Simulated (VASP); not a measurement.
Runs of VASP 6.6.1 on TcS2. Symmetry: C2/m, No. 12, monoclinic system. The conventional cell has a = 6.283 Å, b = 3.852 Å, c = 4.430 Å, α = 90.00°, β = 90.04°, γ = 90.00°. Around Tc (site symmetry 2/m) lie 6 S at 2.34 to 2.60 Å. Around S (site symmetry m) lie 3 Tc at 2.34 to 2.60 Å. The cell comes from a database or a generator and needn't be the stable form of this composition.

```tsv
spin	U	fixed moment (μB)	gap on the mesh (eV)	pressure (GPa)	moment (μB)	largest force (eV/Å)
collinear, random start	Tc d U = 8 eV	-	none	12.5	3.01	(b)
collinear, ferromagnetic start	Tc d U = 6 eV	3	-	8.9	3.00	1.39
collinear, ferromagnetic start	Tc d U = 6 eV	-	none	9.0	3.01	1.40
off	Tc d U = 8 eV	-	none	(a)	-	1.07
collinear, ferromagnetic start	Tc d U = 8 eV	4	-	16.3	4.00	1.08
```

Alike in all rows: task single point; level PBE+U; potentials or basis VASP PAW PBE potentials, release 64 (Tc_pv, S); cell as given; k mesh 6 × 6 × 4; cutoff (eV) 520; smearing gaussian 0.05 eV.

Q: Estimate the missing entries.

A: (a) 3.9; (b) 1.32.

Caveats: forces of over 1 eV/Å show positions far from the minimum, so gaps and moduli don't describe the material at rest; the moment is held away from its start (some runs); the total moment is fixed, so each spin has its own Fermi level (some runs); U without spin polarisation on a metal has little footing (some runs).

A k mesh can miss the band edges, and the runs leave out spin-orbit coupling on Tc.

A gap of «none» marks a metal or a gap under the smearing width.

Cost: 5 timed runs behind this (PBE+U single point; inputs of 3 atoms) needed 41 to 75 s of wall time each (median 63 s), on one MPI rank of AMD EPYC 9R45 (Zen 5). Launch command: `mpirun -np 1 vasp_std > vasp.out`. The hosts were shared with other jobs.
